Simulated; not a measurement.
## The 1T-GeCl2 monolayer under a gate

How does the 1T-GeCl2 monolayer take up charge from its gate?

Calculated with an electronic-structure code; plane-wave DFT, PBE-D3(BJ), built-in PAW, in the first sound run; inputs show where later runs differ.

## 1. Set-up

The cell holds 3 atoms: 2 Cl and 1 Ge. Cell: a = 3.039 Å, b = 3.039 Å, c = 36.188 Å, α = 90.0°, β = 90.0°, γ = 120.0°. Vacuum lies along c.

Coordinates:

```cif
data_structure
_symmetry_space_group_name_H-M 'P 1'
_symmetry_Int_Tables_number 1
_cell_length_a 3.0385
_cell_length_b 3.0385
_cell_length_c 36.1883
_cell_angle_alpha 90.000
_cell_angle_beta 90.000
_cell_angle_gamma 120.000
_cell_volume 289.35
loop_
_atom_site_label
_atom_site_type_symbol
_atom_site_fract_x
_atom_site_fract_y
_atom_site_fract_z
_atom_site_occupancy
Cl1 Cl 0.66667 0.33333 0.46424 1
Ge2 Ge 0.00000 0.00000 0.50000 1
Cl3 Cl 0.33333 0.66667 0.53576 1
```

## 2. Relaxation

The starting cell is a guess, so the in-plane lattice and the atoms are relaxed first, with the slab cut off from its images along the normal.

Input file input.yaml:

```yaml
crystal:
  lattice:
    - [3.03854, 0.0, 0.0]
    - [-1.51927, 2.6314528304, 0.0]
    - [0.0, 0.0, 36.1883005165]
  atoms:
    - { symbol: Cl, position: [0.6666666667, 0.3333333333, 0.4642384351] }
    - { symbol: Ge, position: [0.0, 0.0, 0.5] }
    - { symbol: Cl, position: [0.3333333333, 0.6666666667, 0.5357615649] }
  periodic: [true, true, false]
kpoints:
  mp_grid: { grid: [12, 12, 1] }
hamiltonian:
  xc: pbe
  dispersion: d3bj
scf:
  occupations: { method: fermi_dirac, width: 0.05 }
  convergence: { dr2_threshold: 1.0e-09 }
relax:
  f_tol: 0.004
  max_steps: 90
  cell: {}
output:
  write_potential: true
  write_density: true
  volumetric_format: npy
```

On the command line:

```bash
$ dft run input.yaml --threads 4 --pin off --max-ram 6144MiB --backend cpu --events-out ev --progress --plain --runs-dir out
```

Numbers of over 12 decimals in the logs are rounded to 6 here.

The program printed:

```text
Warning: relax.cell: scf.convergence.dr2_threshold = 1e-9 eV is looser than the 1.89315882617e-10 eV advised for a relaxation that steers and ends on the stress (1e-10 eV for each atom of the cell: 3, times the square of relax.cell.stress_2d_tol = 0.05 N/m over 12.6 Å (the atoms' height at the walk's start and 5 Å past either face), 3.972e-2 GPa, over a crystal's default 0.05). What an SCF threshold leaves in a stress goes as its square root, and in the free energy as the threshold itself, and one threshold admits the most on a small cell: [figures from the program's tests cut] Set scf.convergence.dr2_threshold to 1.89315882617e-10 eV or tighter. [rest of the remark cut]
Engine: dft, aarch64-unknown-linux-gnu
Pseudopotentials: kind: paw
Pseudopotential: Cl, paw, valence charge 7, recommended cutoff 420 eV (normal), Cl.paw
Pseudopotential: Ge, paw, valence charge 14, recommended cutoff 420 eV (normal), Ge.paw
Functional definition: PBE
  parameter kappa = 0.804
  parameter beta = 0.066725
  exchange = pbe_x(kappa = kappa, mu = beta*pi^2/3)
  correlation = pbe_c(beta = beta)
Crystal: 3 atoms, lattice volume = 289.353 Å³
Basis set: ecut = 420 eV, 5593 PW (Γ), exchange–correlation on 48×48×486 points (8 copies of the dense FFT grid, shifted against one another)
Bands: 18, of which v1, the nominal top of the filled ones, is band 14 counted from 1 (13 counted from 0)
Symmetry: 12 space group operations
Space group: P-3m1 (ITA 164), of the structure as read, at distance tolerance 6.6e-5 Å
k-points: 19 of 144
Non-local potential: Cl, projectors of the file, l = 0: 2, l = 1: 2, l = 2: 2
Non-local potential: Ge, projectors of the file, l = 0: 2, l = 1: 2, l = 2: 3, l = 3: 1
PAW form: soft (Blöchl's): semilocal exchange-correlation on the pseudo side does not see the compensation charge
PAW one-centre angular grid: Cl, 110 points (default); XC on 64 Gauss nodes
PAW one-centre angular grid: Ge, 590 points (default); XC on 64 Gauss nodes
Initial density: superposition of atomic densities (neutral atoms: chi_scale 0, normalization atom), corrected by the library's trained network
Initial wavefunctions: pseudopotential atomic-orbital guess
Functional: x = pbe(κ = 0.804, μ = 0.219515), c = pbe(β = 0.066725)
SCF iter   1: F=—  HF=-6450.508929 eV  |F-HF|=—  |Δ(HF+E_count)|=         —  Δρ=3.75e-3  dr2=7.44e-2  ethr=1.77e-3  ⟨swp⟩=16.1  Hψ=3458  notcnv=0
preconditioner: auto → Resta (q_TF=auto, 1.849 Å⁻¹)  ε∞=1.4  [insulator: Δε(μ)=0.806 eV  Ē_g=19.123 eV  σ=0.050 eV  W_gap=1.00  n_scr=20 (ndim 8)  ℏωp=11.6 eV  f_vac=0.825  D(μ)=0.00/eV (n_scr^D=0)  ε∞_Penn≈1.4  vacuum switching on, ρ_ref=2.7e-2 e/Å³]
SCF iter   2: F=—  HF=-6450.488455 eV  |F-HF|=—  |Δ(HF+E_count)|=   2.05e-2  Δρ=2.20e-3  dr2=1.20e-2  ethr=2.66e-4  ⟨swp⟩=4.9  Hψ=1087  notcnv=0
SCF iter   3: F=—  HF=-6450.486658 eV  |F-HF|=—  |Δ(HF+E_count)|=   1.80e-3  Δρ=1.10e-3  dr2=2.27e-3  ethr=4.30e-5  ⟨swp⟩=3.1  Hψ=660  notcnv=0
SCF iter   4: F=—  HF=-6450.486885 eV  |F-HF|=—  |Δ(HF+E_count)|=   2.27e-4  Δρ=4.15e-4  dr2=4.54e-4  ethr=8.11e-6  ⟨swp⟩=2.7  Hψ=689  notcnv=0
SCF iter   5: F=—  HF=-6450.486818 eV  |F-HF|=—  |Δ(HF+E_count)|=   6.65e-5  Δρ=1.07e-4  dr2=2.23e-5  ethr=1.62e-6  ⟨swp⟩=3.4  Hψ=844  notcnv=0
SCF iter   6: F=—  HF=-6450.486812 eV  |F-HF|=—  |Δ(HF+E_count)|=   6.56e-6  Δρ=1.81e-5  dr2=8.83e-7  ethr=7.97e-8  ⟨swp⟩=3.3  Hψ=849  notcnv=0
SCF iter   7: F=—  HF=-6450.486917 eV  |F-HF|=—  |Δ(HF+E_count)|=   1.05e-4  Δρ=1.89e-6  dr2=5.01e-9  ethr=3.15e-9  ⟨swp⟩=3.3  Hψ=786  notcnv=0
SCF iter   8: F=-6450.486917 eV  HF=-6450.486917 eV  |F-HF|=3.46e-11  |Δ(HF+E_count)|=   1.24e-8  Δρ=2.28e-7  dr2=2.26e-10  ethr=3.57e-12  ⟨swp⟩=14.1  Hψ=3204  notcnv=0
SCF 1 converged in 8 iterations: F = -6450.486917 eV  dr2 = 2.26e-10
  greatest PAW one-centre occupation: 0.999 electrons in one spin orbital (limit 2), on the Ge atom at site 1 (counted from 0), in its partial waves of l = 2
relax step   1: F+E_penalty+E_count = -6450.48691677 eV  Δ(F+E_penalty+E_count) = +0.000e0 eV  max|allowed force component| = 7.345e0 eV/Å  Δτ_max = 0.0000 Å  P = +50.056 N/m  Ω = 289.353 Å³  fix = [c, alpha, beta]  reactions: c +0.000 N/m  (8 SCF iters, accepted)
Crystal: 3 atoms, lattice volume = 314.003 Å³
Basis set: ecut = 420 eV, 6061 PW (Γ), exchange–correlation on 48×48×486 points (8 copies of the dense FFT grid, shifted against one another)
Initial density: handed on by an earlier stage of this run
Initial wavefunctions: those handed on with the density
iter 1 solved again at ethr=1.05e-3 eV; its pass at ethr=3.10e-3 eV (dr2=2.95e-1 eV) is discarded
SCF iter   1: F=—  HF=-6454.248086 eV  |F-HF|=—  |Δ(HF+E_count)|=         —  Δρ=5.91e-3  dr2=2.97e-1  ethr=1.05e-3  ⟨swp⟩=1.8  Hψ=2708  notcnv=0
preconditioner: auto → Resta (q_TF=auto, 1.824 Å⁻¹)  ε∞=1.4  [insulator: Δε(μ)=2.144 eV  Ē_g=18.154 eV  σ=0.050 eV  W_gap=1.00  n_scr=20 (ndim 8)  ℏωp=11.1 eV  f_vac=0.811  D(μ)=0.00/eV (n_scr^D=0)  ε∞_Penn≈1.4  vacuum switching on, ρ_ref=2.4e-2 e/Å³]
SCF iter   2: F=—  HF=-6454.209677 eV  |F-HF|=—  |Δ(HF+E_count)|=   3.84e-2  Δρ=2.99e-3  dr2=7.71e-2  ethr=1.05e-3  ⟨swp⟩=4.4  Hψ=811  notcnv=0
SCF iter   3: F=—  HF=-6454.193747 eV  |F-HF|=—  |Δ(HF+E_count)|=   1.59e-2  Δρ=1.53e-3  dr2=3.46e-3  ethr=2.76e-4  ⟨swp⟩=3.3  Hψ=679  notcnv=0
SCF iter   4: F=—  HF=-6454.197228 eV  |F-HF|=—  |Δ(HF+E_count)|=   3.48e-3  Δρ=3.66e-4  dr2=4.56e-4  ethr=1.24e-5  ⟨swp⟩=2.9  Hψ=771  notcnv=0
SCF iter   5: F=—  HF=-6454.196997 eV  |F-HF|=—  |Δ(HF+E_count)|=   2.31e-4  Δρ=1.13e-4  dr2=3.87e-5  ethr=1.63e-6  ⟨swp⟩=2.7  Hψ=656  notcnv=0
SCF iter   6: F=—  HF=-6454.196979 eV  |F-HF|=—  |Δ(HF+E_count)|=   1.75e-5  Δρ=4.94e-5  dr2=1.16e-5  ethr=1.38e-7  ⟨swp⟩=3.1  Hψ=656  notcnv=0
SCF iter   7: F=—  HF=-6454.196976 eV  |F-HF|=—  |Δ(HF+E_count)|=   3.08e-6  Δρ=1.61e-5  dr2=1.21e-6  ethr=4.16e-8  ⟨swp⟩=3.2  Hψ=622  notcnv=0
SCF iter   8: F=—  HF=-6454.197067 eV  |F-HF|=—  |Δ(HF+E_count)|=   9.10e-5  Δρ=3.86e-6  dr2=5.87e-8  ethr=4.32e-9  ⟨swp⟩=2.8  Hψ=591  notcnv=0
SCF iter   9: F=—  HF=-6454.197067 eV  |F-HF|=—  |Δ(HF+E_count)|=   5.41e-9  Δρ=4.60e-7  dr2=3.14e-10  ethr=3.57e-12  ⟨swp⟩=11.3  Hψ=3269  notcnv=0
SCF iter  10: F=-6454.197067 eV  HF=-6454.197067 eV  |F-HF|=4.64e-11  |Δ(HF+E_count)|=  3.95e-10  Δρ=1.21e-7  dr2=5.97e-11  ethr=1.12e-12  ⟨swp⟩=9.1  Hψ=2284  notcnv=0
SCF 2 converged in 10 iterations: F = -6454.197067 eV  dr2 = 5.97e-11
[...]
relax step   7: F+E_penalty+E_count = -6456.54843352 eV  Δ(F+E_penalty+E_count) = -2.432e-4 eV  max|allowed force component| = 7.932e-3 eV/Å  Δτ_max = 0.0005 Å  P = -0.012 N/m  Ω = 427.164 Å³  energy of the carried Pulay correction = -3.426e-3 eV  fix = [c, alpha, beta]  reactions: c -0.000 N/m  (6 SCF iters, accepted)
relax step   8: F+E_penalty+E_count = -6456.54844380 eV  Δ(F+E_penalty+E_count) = -1.028e-5 eV  max|allowed force component| = 1.602e-4 eV/Å  Δτ_max = 0.0016 Å  P = +0.001 N/m  Ω = 427.245 Å³  energy of the carried Pulay correction = -3.428e-3 eV  fix = [c, alpha, beta]  reactions: c +0.000 N/m  (5 SCF iters, accepted)
relax step   9: F+E_penalty+E_count = -6456.65740247 eV  Δ(F+E_penalty+E_count) = -1.090e-1 eV  max|allowed force component| = 2.945e-4 eV/Å  Δτ_max = 0.0000 Å  P = +1.839 N/m  Ω = 427.245 Å³  fix = [c, alpha, beta]  reactions: c +0.000 N/m  stress off target by 1.84e0 N/m on what of the cell is left free  SCF on the basis re-selected at this cell (its energy is not comparable with the rows above)  (8 SCF iters)
relax step  10: F+E_penalty+E_count = -6456.70516903 eV  Δ(F+E_penalty+E_count) = -4.777e-2 eV  max|allowed force component| = 1.019e-2 eV/Å  Δτ_max = 0.0468 Å  P = +0.956 N/m  Ω = 447.576 Å³  energy of the carried Pulay correction = -2.934e-4 eV  fix = [c, alpha, beta]  reactions: c +0.000 N/m  (8 SCF iters, accepted)
relax step  11: F+E_penalty+E_count = -6456.72321631 eV  Δ(F+E_penalty+E_count) = -1.805e-2 eV  max|allowed force component| = 1.313e-2 eV/Å  Δτ_max = 0.0532 Å  P = -0.188 N/m  Ω = 480.837 Å³  energy of the carried Pulay correction = -1.082e-3 eV  fix = [c, alpha, beta]  reactions: c -0.000 N/m  (7 SCF iters, accepted)
relax step  12: F+E_penalty+E_count = -6456.72436148 eV  Δ(F+E_penalty+E_count) = -1.145e-3 eV  max|allowed force component| = 1.031e-2 eV/Å  Δτ_max = 0.0036 Å  P = -0.077 N/m  Ω = 476.065 Å³  energy of the carried Pulay correction = -9.691e-4 eV  fix = [c, alpha, beta]  reactions: c -0.000 N/m  (6 SCF iters, accepted)
relax step  13: F+E_penalty+E_count = -6456.72456253 eV  Δ(F+E_penalty+E_count) = -2.010e-4 eV  max|allowed force component| = 3.174e-3 eV/Å  Δτ_max = 0.0003 Å  P = +0.027 N/m  Ω = 473.187 Å³  energy of the carried Pulay correction = -9.001e-4 eV  fix = [c, alpha, beta]  reactions: c +0.000 N/m  (6 SCF iters, accepted)
Basis set: ecut = 420 eV, 9385 PW (Γ), exchange–correlation on 54×54×486 points (8 copies of the dense FFT grid, shifted against one another)
iter 1 solved again at ethr=3.20e-6 eV; its pass at ethr=3.10e-3 eV (dr2=8.96e-4 eV) is discarded
SCF iter   1: F=—  HF=-6456.694555 eV  |F-HF|=—  |Δ(HF+E_count)|=         —  Δρ=5.29e-4  dr2=3.84e-5  ethr=3.20e-6  ⟨swp⟩=3.9  Hψ=3493  notcnv=0
preconditioner: auto → Resta (q_TF=auto, 1.703 Å⁻¹)  ε∞=1.5  [insulator: Δε(μ)=2.715 eV  Ē_g=10.395 eV  σ=0.050 eV  W_gap=1.00  n_scr=18 (ndim 8)  ℏωp=7.2 eV  f_vac=0.816  D(μ)=0.00/eV (n_scr^D=0)  ε∞_Penn≈1.5  vacuum switching on, ρ_ref=7.8e-3 e/Å³]
SCF iter   2: F=—  HF=-6456.715367 eV  |F-HF|=—  |Δ(HF+E_count)|=   2.08e-2  Δρ=2.65e-4  dr2=1.31e-5  ethr=1.37e-7  ⟨swp⟩=3.1  Hψ=701  notcnv=0
SCF iter   3: F=—  HF=-6456.722930 eV  |F-HF|=—  |Δ(HF+E_count)|=   7.56e-3  Δρ=1.13e-4  dr2=2.10e-6  ethr=4.68e-8  ⟨swp⟩=2.4  Hψ=578  notcnv=0
SCF iter   4: F=—  HF=-6456.725307 eV  |F-HF|=—  |Δ(HF+E_count)|=   2.38e-3  Δρ=1.26e-5  dr2=5.91e-8  ethr=7.50e-9  ⟨swp⟩=3.1  Hψ=677  notcnv=0
SCF iter   5: F=—  HF=-6456.725376 eV  |F-HF|=—  |Δ(HF+E_count)|=   6.90e-5  Δρ=1.02e-6  dr2=3.86e-9  ethr=2.11e-10  ⟨swp⟩=2.8  Hψ=692  notcnv=0
SCF iter   6: F=-6456.725377 eV  HF=-6456.725377 eV  |F-HF|=6.68e-9  |Δ(HF+E_count)|=   4.86e-7  Δρ=3.32e-7  dr2=6.79e-10  ethr=3.57e-12  ⟨swp⟩=17.1  Hψ=2994  notcnv=0
WARN: dispersion: an atom stands within reach of a switch of its C6 between two reference coordination numbers of its element: through that C6 alone, e_disp changes by 0.025 eV or more while the distances to its neighbours run over a stretch of 0.05 Å that contains this geometry (sites counted from 0 in the run's list of atoms or, in a supercell that it derives, in that cell's: here a list of 3) — site 1 (Ge): coordination number 3.797 (about 3.35 to 4.25 with every neighbour 0.05 Å farther or nearer), switch near 3.408 between the references 3.897 (weight 0.95) and 2.919 (weight 0.05), e_disp changing by some 0.03 eV. [rest of the remark cut]
SCF 14 converged in 6 iterations: F = -6456.725377 eV  dr2 = 6.79e-10
relax step  14: F+E_penalty+E_count = -6456.72537660 eV  Δ(F+E_penalty+E_count) = -8.141e-4 eV  max|allowed force component| = 3.021e-3 eV/Å  Δτ_max = 0.0000 Å  P = +0.034 N/m  Ω = 473.187 Å³  fix = [c, alpha, beta]  reactions: c +0.000 N/m  stress off target by 3.36e-2 N/m on what of the cell is left free  SCF on the basis re-selected at this cell (its energy is not comparable with the rows above)  (6 SCF iters)
basis re-selected at this cell: Δ(F+E_penalty+E_count) = -8.141e-4 eV, ΔP = +0.007 N/m vs the last step (what re-selecting the basis moved, of the pressure what is left beyond the Pulay correction that the steps carried, after the strain that the cell walked since its last selection, with what the two solves' SCF thresholds leave and, on support functions, any second-order correction that the steps lacked; it is no measure of the basis error at this ecutwfc). The dense FFT grid was sized anew with the basis: this SCF ran on 27×27×243 points, the steps before it on 25×25×243, so part of this shift can come from that change (see relax.cell in the input reference). [rest of the remark cut]
SCF converged after 6 iterations
Free energy (F): -6456.725377 eV
Harris-Foulkes:  -6456.725377 eV  (|F-HF|=6.68e-9)
Internal energy: -6456.725377 eV  (E = F + TS)
E sigma→0 (E₀):  -6456.725377 eV
Fermi energy:    -5.583643 eV
--- Per-component energies (eV) ---
  E_band       = -529.097121
  E_kinetic    = 428.562741
  E_local      = -44807.415446  (includes V_loc(G=0)·N_el)
  E_nonlocal   = 468.225502
  E_hartree    = 21989.371438
  E_xc         = -288.449737
  E_vxc        = -306.343829  (∫ρ·V_xc dr)
  E_paw        = -3329.777279  (= ΣΔE_a)
  E_vpaw       = -290.868890  (= ΣTr[D̂ρ^β])
  E_aug_tail   = 0.000512  (compensation charges beyond the density's cutoff)
  E_ewald      = 19083.197639
  E_disp       = -0.440746  (pairwise vdW)
  E_smearing   = -0.000000  (= −TS)
  E_closure    = 0.000000  (closes the sum)
  Σ components = -6456.725377   (vs F -6456.725377, Δ=0.00e0)
--- Forces (eV/Å), atoms counted from 1 ---
  atom   1  Cl     0.00000000    -0.00000000    -0.00302149
  atom   2  Ge     0.00000000    -0.00000000     0.00000000
  atom   3  Cl     0.00000000     0.00000000     0.00302149
  max |Σ_I F_I| component: 1.85e-17 eV/Å
--- 2D stress c σ (N/m, compression-positive) ---
        0.033577       0.000000      -0.000000
       -0.000000       0.033577       0.000000
       -0.000000       0.000000       0.000000
  P = ½ c Tr σ = 0.0336 N/m
--- Band table (eV; the first three rows and the last of 19) ---
  k-point 0: bands = [... 10 lower, -8.7730, -8.6845, -8.6845, -7.5723, -4.3022, -2.8914, -2.8914, -0.4651]
  k-point 1: bands = [... 10 lower, -8.7922, -8.7652, -8.6108, -7.3831, -4.0826, -2.9682, -2.8210, -0.3362]
  k-point 2: bands = [... 10 lower, -9.1049, -8.7482, -8.5802, -7.1519, -3.6873, -2.9403, -2.6456, -0.1094]
  k-point 18: bands = [... 10 lower, -10.1639, -8.8011, -8.8011, -7.0155, -2.4079, -2.4079, -1.9041, 1.7889]
--- Relaxed structure (12 steps of the walk, 12 accepted, 2 SCFs on fresh bases) ---
  F+E_penalty+E_count = -6456.72537660 eV   max|allowed force component| = 3.021e-3 eV/Å   (the final SCF, on the basis selected at the relaxed cell)
  cell:  # Å, volume = 473.1869 Å³
    - [3.885679, 0.0, 0]
    - [-1.942840, 3.365097, 0]
    - [0, 0, 36.1883005165]
  atoms:
    - { symbol: Cl, position: [0.666667, 0.333333, 0.458703] }
    - { symbol: Ge, position: [0, 0, 0.5] }
    - { symbol: Cl, position: [0.333333, 0.666667, 0.541297] }
```

Wall time 32 s (4 threads of Arm Neoverse V1, shared host); peak memory 0.77 GiB; 2 min of CPU time.

Relaxation path:

| step | energy less that of the first step (eV) | largest force component (eV/Å) | volume (Å³) |
| --- | --- | --- | --- |
| 1 | 0.0000 | 7.3455 | 289.35 |
| 2 | -3.7101 | 3.7464 | 314.00 |
| 3 | -5.4239 | 0.8858 | 344.01 |
| 4 | -5.8466 | 0.2600 | 375.54 |
| 5 | -6.0342 | 0.0149 | 408.36 |
| 6 | -6.0613 | 0.0226 | 428.57 |
| 7 | -6.0615 | 0.0079 | 427.16 |
| 8 | -6.0615 | 0.0002 | 427.24 |
| 9* | -6.1705 | 0.0003 | 427.24 |
| 10 | -6.2183 | 0.0102 | 447.58 |
| 11 | -6.2363 | 0.0131 | 480.84 |
| 12 | -6.2374 | 0.0103 | 476.07 |
| 13 | -6.2376 | 0.0032 | 473.19 |
| 14* | -6.2385 | 0.0030 | 473.19 |

Relaxation steps marked * repeat the geometry before them on a plane-wave basis chosen anew for their cell, so energy and pressure can jump there.

Forces are held to the 12 operations that the run works with; a distortion that breaks them can't arise in this run.

| cell as run | before | after | change |
| --- | --- | --- | --- |
| a (Å) | 3.039 | 3.886 | +27.9 % |
| b (Å) | 3.039 | 3.886 | +27.9 % |

The atoms that moved most (Å, along periodic axes as changes of fractional coordinates times the final cell, across vacuum about the mean position):

| atom | dx | dy | dz | length |
| --- | --- | --- | --- | --- |
| Cl3 | 0.000 | 0.000 | 0.200 | 0.200 |
| Cl1 | 0.000 | 0.000 | -0.200 | 0.200 |

The relaxed structure:

```cif
data_structure
_symmetry_space_group_name_H-M 'P 1'
_symmetry_Int_Tables_number 1
_cell_length_a 3.8857
_cell_length_b 3.8857
_cell_length_c 36.1883
_cell_angle_alpha 90.000
_cell_angle_beta 90.000
_cell_angle_gamma 120.000
_cell_volume 473.19
loop_
_atom_site_label
_atom_site_type_symbol
_atom_site_fract_x
_atom_site_fract_y
_atom_site_fract_z
_atom_site_occupancy
Cl1 Cl 0.66667 0.33333 0.45870 1
Ge2 Ge 0.00000 0.00000 0.50000 1
Cl3 Cl 0.33333 0.66667 0.54130 1
```

Numbers from this step:

* gap on the k-mesh: 2.713 eV

The lattice constant a goes from 3.039 to 3.886 Å.

(Continued in part 2 of 4.)

[Logs are printed without paths, hosts, clocks, repeated set-up lines and the standing remarks that a program may print on its own settings, such as how far it seeks lower states.]

[Hosts, paths, dates, database ids (printed as entryN), source tags and the programs' standing remarks are cut or masked in the printed files.]

[Maps of the electrostatic potential energy from the program leave out the sawtooth potential of an applied field or a dipole correction, so their vacuum need not be flat; planar profiles and work functions include it.]
